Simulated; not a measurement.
## LaTe: the change of pressure with volume per atom

Results calculated with an electronic-structure code, not measured. Density functional energy, stress (positive in compression), forces and moments (in spheres) of a cell at fixed atoms, energy at zero smearing over the elements' standard crystals or gases in the same functional; plane waves with PAW datasets, Gamma-centred k mesh.

Cell of the first row (space group Fm-3m, No. 225):
```
cell vectors (Å)
   0.0000     3.1550     3.1550
   3.1550     0.0000     3.1550
   3.1550     3.1550     0.0000
atoms (fractions of the cell vectors)
La  0.50000  0.50000  0.50000
Te  0.00000  0.00000  0.00000
```

Settings of every row: functional PBE; dispersion none; spin none; wave cutoff 420 eV; k mesh 14x14x14; occupations gaussian; smearing width 0.15 eV.

Limits: no spin-orbit coupling, which can matter with elements this heavy; the cell comes from a prototype or a list of computed structures and needn't be the stable phase.

```
row  volume per atom (Å³)  pressure (GPa)
  1                31.404            5.51
  2                32.315               ?
  3                34.135               0
  4                35.956           -2.52
  5                36.866           -3.52
```

Question: what pressure should row 2 give?

Worked fit of pressure. Take u = (V_r/V)^(2/3) − 1 with V_r = 35.046 Å³ an atom, which is twice the finite (Eulerian) strain; such expansions in the strain, on which the Birch-Murnaghan equation of state is built, carry the rest volume and the bulk modulus. The shown rows have u = 0.07589, 0.01771, -0.01694, -0.03319. Least squares give pressure = −1.359 + 72.77 × u + 233.8 × u² GPa; a straight line predicts inner rows, each left out in turn, worse (root mean square 0.42 against 0.013 GPa). All shown rows lie on it to the printed digit. The pressure vanishes at u = 0.0177, or V = 34.14 Å³ an atom, and there the bulk modulus at fixed shape and fractions is B = −V dP/dV = (2/3)(1 + u) dP/du = 55 GPa. The withheld row has u = 0.05558, so the fit gives −1.359 + 72.77 × (0.05558) + 233.8 × (0.05558)² = 3.41 GPa.

The calculation gave 3.4 GPa. The fit lies 0.01 GPa (0.11 % of the column's range) above it, one unit of the last digit.

Timing: 5 timed runs behind this (PBE single point; inputs of 2 atoms) took 3 to 4.5 s of wall time each (median 3.2 s), on 2 threads of Intel Xeon Platinum 8488C (Sapphire Rapids). Launch command: `dft run input.yaml --threads 2 --pin off --max-ram 5120MiB --backend cpu --events-out ev --progress --plain --runs-dir out`. The hosts were shared, and the program was a development build.
